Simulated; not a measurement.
Mo: pressure and energy above lowest point against volume per atom

All results are calculated (development build). Equation of state of a cubic crystal from periodic Kohn-Sham density functional theory without spin; pressure of the converged LAPW basis.

Cell of the first row (space group Im-3m, No. 229):
```
Mo
1.0
     -1.5372     1.5372     1.5372
      1.5372    -1.5372     1.5372
      1.5372     1.5372    -1.5372
Mo
1
Direct
  0.00000 0.00000 0.00000
```

Settings of every row: formula Mo; structure type bcc; functional r2SCAN; spin treatment none; k mesh 15x15x15; occupation method fermi-dirac; occupation width 0.1 eV; datasets all-electron LAPW; dirac inner shells no; nucleus point.

Limits: modest k-mesh, values are not fully converged in k.

```
row  volume per atom (Å³)  pressure (GPa)  energy above lowest point (meV/atom)
  1                 14.53          23.581                                 75.53
  2                15.004               ?                                     ?
  3                15.477           3.011                                     0
  4                15.951          -5.114                                  3.43
  5                16.425         -12.048                                 29.08
```

Question: what pressure and energy above lowest point should row 2 give?

Worked fit of pressure. Take u = (V_r/V)^(2/3) − 1 with V_r = 15.714 Å³ an atom, which is twice the finite (Eulerian) strain; such expansions in the strain, on which the Birch-Murnaghan equation of state is built, carry the rest volume and the bulk modulus. The shown rows have u = 0.05361, 0.01018, -0.00993, -0.02907. Least squares give pressure = −1.2127 + 404.235 × u + 1086.3 × u² GPa; a straight line predicts inner rows, each left out in turn, worse (root mean square 1.1 against 0.011 GPa). The rows lie off it by 0.001, -0.004, 0.006, -0.002 (root mean square 0.0038 GPa). The pressure vanishes at u = 0.0030, or V = 15.64 Å³ an atom, and there the bulk modulus at fixed shape and fractions is B = −V dP/dV = (2/3)(1 + u) dP/du = 275 GPa. The withheld row has u = 0.0313, so the fit gives −1.2127 + 404.235 × (0.0313) + 1086.3 × (0.0313)² = 12.504 GPa.

The calculation gave 12.509 GPa. The fit lies 0.005 GPa (0.014 % of the column's range) below it; its largest miss of a shown row is 0.006 GPa.

Worked fit of energy above lowest point. Take u = (V_r/V)^(2/3) − 1 with V_r = 15.714 Å³ an atom, which is twice the finite (Eulerian) strain; such expansions in the strain, on which the Birch-Murnaghan equation of state is built, carry the rest volume and the bulk modulus. The shown rows have u = 0.05361, 0.01018, -0.00993, -0.02907. Least squares give energy above lowest point = −1.301 − 174.19 × u + 29980.5 × u² meV/atom; a straight line predicts inner rows, each left out in turn, worse (root mean square 31 against 0.093 meV/atom). The rows lie off it by 0.00, -0.03, 0.05, -0.02 (root mean square 0.031 meV/atom). Its lowest point lies at u = 0.0029, or V = 15.65 Å³ an atom, and the curvature there gives the bulk modulus at fixed shape and fractions, B = (4/9)(1 + u)² E″(u)/V = 274 GPa. The withheld row has u = 0.0313, so the fit gives −1.301 − 174.19 × (0.0313) + 29980.5 × (0.0313)² = 22.62 meV/atom.

The calculation gave 22.59 meV/atom. The fit lies 0.03 meV/atom (0.04 % of the column's range) above it; its largest miss of a shown row is 0.05 meV/atom.
